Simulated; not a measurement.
## Structure search: one BaHf2O4 candidate

All numbers below come from DFT PBE, scalar-relativistic, plane waves, PAW. Cutoff 420 eV, Gaussian smearing, Γ-centred meshes. Cell and atoms relax first on a coarse mesh, the cell is then made exact in the group found at 0.06 to 0.08 Å, and last on a converged mesh; the steps can't lower the symmetry of their start. No spin polarisation.

The guess for BaHf2O4 was proposed by analogy with related compounds (P4/mmm, No. 123). Its size is a guess.

```cif
data_structure
_symmetry_space_group_name_H-M 'P 1'
_symmetry_Int_Tables_number 1
_cell_length_a 4.1000
_cell_length_b 4.1000
_cell_length_c 6.4000
_cell_angle_alpha 90.000
_cell_angle_beta 90.000
_cell_angle_gamma 90.000
_cell_volume 107.58
loop_
_atom_site_label
_atom_site_type_symbol
_atom_site_fract_x
_atom_site_fract_y
_atom_site_fract_z
_atom_site_occupancy
Ba1 Ba 0.00000 0.00000 0.00000 1
Hf1 Hf 0.50000 0.50000 0.28000 1
Hf2 Hf 0.50000 0.50000 0.72000 1
O1 O 0.00000 0.50000 0.28000 1
O2 O 0.50000 0.00000 0.28000 1
O3 O 0.00000 0.50000 0.72000 1
O4 O 0.50000 0.00000 0.72000 1
```

Energies over the elements count from the elements' standard structures at the same level (O₂ as a molecule), with no fitted energy shifts.

Question: What does it relax into?

Answer: The symmetry stays P4/mmm (No. 123). The volume per atom grows by 19.4 %, from 15.4 to 18.3 Å³. The shortest distance goes from 2.05 Å (Hf–O) to 2.06 Å (Hf–O). The ratio c/a of the conventional cell changes by a factor of 1.30. Conventional cell: a = 3.984 Å, c = 8.093 Å. Ba has 8 O at 2.74 Å and 8 Hf at 3.71 Å; Hf is surrounded by 4 O at 2.06 Å, 1 Hf at 3.27 Å and 4 Ba at 3.71 Å; O is surrounded by 2 Hf at 2.06 Å and 2 Ba at 2.74 Å.

```yaml
crystal:
  lattice:
    - [3.98381, 0.00000, 0.00000]
    - [0.00000, 3.98381, 0.00000]
    - [0.00000, 0.00000, 8.09258]
  atoms:
    - { symbol: Ba, position: [0.00000, 0.00000, 0.00000] }
    - { symbol: Hf, position: [0.50000, 0.50000, 0.29798] }
    - { symbol: Hf, position: [0.50000, 0.50000, 0.70202] }
    - { symbol: O, position: [0.00000, 0.50000, 0.23306] }
    - { symbol: O, position: [0.50000, 0.00000, 0.23306] }
    - { symbol: O, position: [0.00000, 0.50000, 0.76694] }
    - { symbol: O, position: [0.50000, 0.00000, 0.76694] }
```

Question: How does it come out in energy, and is it a metal?

Answer: The energy over the elements is −2.86 eV/atom and the gap on the 10×10×6 mesh of the 7-atom cell is 0.03 eV.

The last run used Gaussian smearing of 0.01 eV. These runs have no spin–orbit coupling, which can matter for Hf. Small gaps are read on the mesh alone, and bands can cross between its points. Symmetry constrained the relaxation, so the result can be a saddle point. Another cell of the same search, in Cmmm, lies 45 meV/atom lower, so this cell isn't the stable form at this level.

Time and hardware: 3 of the runs behind this (PBE cell relaxation; inputs of 7 atoms) needed 78 s to 5.4 min of wall time each, on one thread of Intel Xeon Platinum 8259CL (Skylake/Cascade Lake). Launch command: `dft run input.yaml --threads 1 --pin off --max-ram 2560MiB --backend cpu --events-out ev --progress --plain --runs-dir out`. The hosts were shared, so the times are rough. The program was a development build.
